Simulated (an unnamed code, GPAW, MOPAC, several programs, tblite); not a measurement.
## Many methods on one cell: BaTe (honeycomb monolayer)

BaTe as a honeycomb monolayer, relaxed with r2SCAN in the unnamed code, was computed with several methods. In-plane lattice: a = 5.703 Å, b = 5.703 Å, γ = 120.0°; thickness between the outer nuclei 0.00 Å. Ba has 3 Te at 3.29 Å; Te has 3 Ba at 3.29 Å. Note: simulated data, non-magnetic, for a generated structure that need not be the stable one.

```yaml
crystal:
  lattice:
    - [5.70285, 0.00000, 0.00000]
    - [-2.85142, 4.93881, 0.00000]
    - [0.00000, 0.00000, 24.60000]
  atoms:
    - { symbol: Ba, position: [0.33333, 0.66667, 0.33329] }
    - { symbol: Te, position: [0.66667, 0.33333, 0.33337] }
```
The sheet repeats along a and b alone.

Gaps and times are for a single point on this cell. Times are rough, from shared hosts (Arm Neoverse V1), and each method has its own mesh and cell size. A dagger marks a closed or tiny gap in a crystal that DFT finds insulating: a failure of the method or a wrong SCF state. PM6 (MOPAC) and GFN1-xTB (tblite): levels, charges or heat of formation failed a check of plausibility, so no values are given. PM6 (MOPAC), PM7 (MOPAC), GFN1-xTB (tblite), GFN2-xTB (tblite) treat a cluster of cells at its zone centre, which samples few k points: where these miss a band edge, the gap comes out too large for that reason alone. Gaps from k meshes are read at a limited set of points (mesh, symmetry points, PBE's band edges), so each method's own least gap may be somewhat smaller. xTB and the PM methods were fitted mostly to molecules, and can miss a solid's gap by electronvolts. Minimal bases can be far off for gaps. GLLB-SC's gap includes the derivative discontinuity. d marks a direct gap, i an indirect one (no mark: not told apart), a dash a value that wasn't computed or didn't pass its checks.

```json
{"method": "PM7 (MOPAC)", "kind": "semi-empirical", "gap (eV)": "10.12", "atoms computed": "8"}
{"method": "PM6 (MOPAC)", "kind": "semi-empirical", "gap (eV)": "–", "atoms computed": "8"}
{"method": "GFN1-xTB (tblite)", "kind": "tight binding", "gap (eV)": "–", "atoms computed": "8"}
{"method": "GFN2-xTB (tblite)", "kind": "tight binding", "gap (eV)": "0.04†", "atoms computed": "8"}
{"method": "light PBE (260 eV and a coarse mesh)", "kind": "light plane-wave", "gap (eV)": "2.52 d", "atoms computed": "2", "processor time": "4.6 s"}
{"method": "PBE/single zeta (GPAW)", "kind": "small basis", "gap (eV)": "2.60 d", "atoms computed": "2"}
{"method": "PBE", "kind": "semilocal", "gap (eV)": "2.52 d", "atoms computed": "2", "processor time": "18 s"}
{"method": "r2SCAN", "kind": "semilocal", "gap (eV)": "3.10 d", "atoms computed": "2", "processor time": "45 s"}
{"method": "GLLB-SC (GPAW)", "kind": "model potential", "gap (eV)": "5.70", "atoms computed": "2"}
```

Against r2SCAN (3.10 eV) and with closed or daggered gaps left aside, the nearest gap at the points sampled is that of PBE/single zeta (GPAW) (-0.50 eV) and the farthest that of PM7 (MOPAC) (+7.02 eV). r2SCAN is only a yardstick of convenience: semilocal gaps usually lie below measured ones, which GLLB-SC and hybrids aim to mend.

No spin-orbit coupling is included; it can move band edges with weight on the heavy atoms by tenths of an eV.
